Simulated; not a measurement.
Computed with DFT PBE, scalar-relativistic, plane waves, PAW. Settings: cutoff 420 eV, Γ-centred meshes spaced at most about 0.3 Å⁻¹, and about 0.25 Å⁻¹ or finer for metals (2π included), Gaussian smearing. Spin is collinear in cells that carry moments; the others ran without spin or lost their moments.

All energies are static (0 K, no zero-point motion).

Question: Order these relaxed structures of Zr3NbTe2 by energy, lowest first, with the energy over the lowest of them.
A.
(parallel moments up to 1.5 μB)
```cif
data_structure
_symmetry_space_group_name_H-M 'P6mm'
_symmetry_Int_Tables_number 183
_cell_length_a 6.1007
_cell_length_b 6.1007
_cell_length_c 4.7365
_cell_angle_alpha 90.000
_cell_angle_beta 90.000
_cell_angle_gamma 120.000
_cell_volume 152.67
loop_
_atom_site_label
_atom_site_type_symbol
_atom_site_symmetry_multiplicity
_atom_site_Wyckoff_symbol
_atom_site_fract_x
_atom_site_fract_y
_atom_site_fract_z
_atom_site_occupancy
Zr1 Zr 3 c 0.00000 0.50000 0.98562 1
Nb1 Nb 1 a 0.00000 0.00000 0.23934 1
Te1 Te 2 b 0.66667 0.33333 0.48689 1
```

B.
(no moments)
```cif
data_structure
_symmetry_space_group_name_H-M 'P6/mmm'
_symmetry_Int_Tables_number 191
_cell_length_a 5.8340
_cell_length_b 5.8340
_cell_length_c 4.7954
_cell_angle_alpha 90.000
_cell_angle_beta 90.000
_cell_angle_gamma 120.000
_cell_volume 141.35
loop_
_atom_site_label
_atom_site_type_symbol
_atom_site_symmetry_multiplicity
_atom_site_Wyckoff_symbol
_atom_site_fract_x
_atom_site_fract_y
_atom_site_fract_z
_atom_site_occupancy
Zr1 Zr 3 g 0.50000 0.00000 0.50000 1
Nb1 Nb 1 a 0.00000 0.00000 0.00000 1
Te1 Te 2 c 0.33333 0.66667 0.00000 1
```

C.
(no moments)
```cif
data_structure
_symmetry_space_group_name_H-M 'P6/mmm'
_symmetry_Int_Tables_number 191
_cell_length_a 4.9143
_cell_length_b 4.9143
_cell_length_c 10.8404
_cell_angle_alpha 90.000
_cell_angle_beta 90.000
_cell_angle_gamma 120.000
_cell_volume 226.72
loop_
_atom_site_label
_atom_site_type_symbol
_atom_site_symmetry_multiplicity
_atom_site_Wyckoff_symbol
_atom_site_fract_x
_atom_site_fract_y
_atom_site_fract_z
_atom_site_occupancy
Zr1 Zr 2 d 0.33333 0.66667 0.50000 1
Zr2 Zr 1 a 0.00000 0.00000 0.00000 1
Nb1 Nb 1 b 0.00000 0.00000 0.50000 1
Te1 Te 2 e 0.00000 0.00000 0.75233 1
```

D.
(parallel moments up to 1.3 μB)
```cif
data_structure
_symmetry_space_group_name_H-M 'P4/mmm'
_symmetry_Int_Tables_number 123
_cell_length_a 5.1575
_cell_length_b 5.1575
_cell_length_c 7.8081
_cell_angle_alpha 90.000
_cell_angle_beta 90.000
_cell_angle_gamma 90.000
_cell_volume 207.70
loop_
_atom_site_label
_atom_site_type_symbol
_atom_site_symmetry_multiplicity
_atom_site_Wyckoff_symbol
_atom_site_fract_x
_atom_site_fract_y
_atom_site_fract_z
_atom_site_occupancy
Zr1 Zr 2 g 0.00000 0.00000 0.66056 1
Zr2 Zr 1 d 0.50000 0.50000 0.50000 1
Nb1 Nb 1 a 0.00000 0.00000 0.00000 1
Te1 Te 2 f 0.00000 0.50000 0.00000 1
```

Answer: A (0 meV/atom), B (14 meV/atom), C (648 meV/atom), D (964 meV/atom). Forms: A P6mm; B P6/mmm; C P6/mmm; D P4/mmm. Counting Te atoms around Nb and Zr (those within 1.25 times the shortest such distance or 1.15 times the sum of covalent radii; the shortest distance is added where it is long for a bond; a slash parts the counts of unlike sites): A has Zr 4, Nb 6 from 3.7 Å; B has Zr 4, Nb 6; C has Zr 2/6 from 3.9 Å, Nb 2; D has Zr 4 from 3.7 Å/8 from 4.7 Å, Nb 4. All come from invented guesses. Even the lowest of the cells shown lies +0.13 eV/atom against the elements.

For metals, differences of a few meV/atom aren't resolved. Spin–orbit coupling, which can matter for Te, is left out. The magnetic state reached may not be the lowest. Cells relaxed within their symmetry can be saddle points. Some candidate types were left out of the draw beforehand, so a known form may be missing.
